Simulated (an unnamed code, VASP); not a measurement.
**SiO2 in VASP and in the unnamed code**

The input INCAR:

```
ALGO     = Normal         # electronic algorithm
DIPOL    = 0.5 0.5 0.500
EDIFF    = 1E-6           # SCF threshold, eV
ENCUT    = 520            # plane-wave cutoff, eV
GGA      = PE             # functional
IDIPOL   = 3            
ISIF     = 2              # what is computed and relaxed
ISMEAR   = 0              # smearing method
IVDW     = 12             # dispersion correction
LASPH    = True           # aspherical terms in the spheres
LCHARG   = False          # write CHGCAR
LDIPOL   = True         
LREAL    = False          # projectors in reciprocal space
LWAVE    = False          # write WAVECAR
NBANDS   = 15             # bands
NELM     = 60             # most SCF steps
PREC     = Accurate       # precision mode
SIGMA    = 0.1            # smearing width, eV
```

The input KPOINTS:

```
k-points
0
Gamma
  9 9 1
```

Contents of POSCAR:

```
SiO2
1.0
    2.4169185600      0.0000000000      0.0000000000
   -1.2084592800      2.0931128718      0.0000000000
    0.0000000000      0.0000000000     32.0000000000
Si O
1 2
Direct
    0.0000000000      0.0000000000      0.5000000000
    0.3333333333      0.6666666667      0.5320302533
    0.6666666667      0.3333333333      0.4679697467
```

Input for the unnamed code:

```yaml
crystal:
  lattice:
    - [2.41691856, 0.0, 0.0]
    - [-1.20845928, 2.0931128718, 0.0]
    - [0.0, 0.0, 32.0]
  atoms:
    - { symbol: Si, position: [0.0, 0.0, 0.5] }
    - { symbol: O, position: [0.3333333333, 0.6666666667, 0.5320302533] }
    - { symbol: O, position: [0.6666666667, 0.3333333333, 0.4679697467] }
  periodic: [true, true, false]
basis:
  ecutwfc: 420
kpoints:
  mp_grid: { grid: [9, 9, 1] }
hamiltonian:
  xc: pbe
  dispersion: d3bj
scf:
  occupations: { method: gaussian, width: 0.1 }
output:
  forces: true
  stress: true
  eigenvalues: true
```

The cell was built by a generator and needn't be a form met in nature.

Alike in both runs: task single point; functional PBE; dispersion D3(BJ); k mesh 9 × 9 × 1; occupations gaussian, width 0.1 eV; no spin polarisation.

```csv
,VASP,unnamed code
version,VASP 6.6.1,unnamed code
potentials or method,"VASP PAW PBE potentials, release 64 (Si, O)","scalar-relativistic, plane waves, PAW"
plane-wave cutoff (eV),520,420
valence electrons in the cell,16,16
```

VASP gave:

```
gap on the k mesh at the Fermi level (eV) : 8.14
least direct gap on the mesh (eV)         : 8.14
rms of the force components (eV/Å)        : 0.526
```

Q: Which values does the unnamed code return?

A: gap on the k mesh at the Fermi level (eV): 8.12; least direct gap on the mesh (eV): 8.12; rms of the force components (eV/Å): 0.563.

Atom by atom the forces differ by 0.037 eV/Å (rms over components).

A hybrid or GW would open this gap; PBE tends to underestimate it.
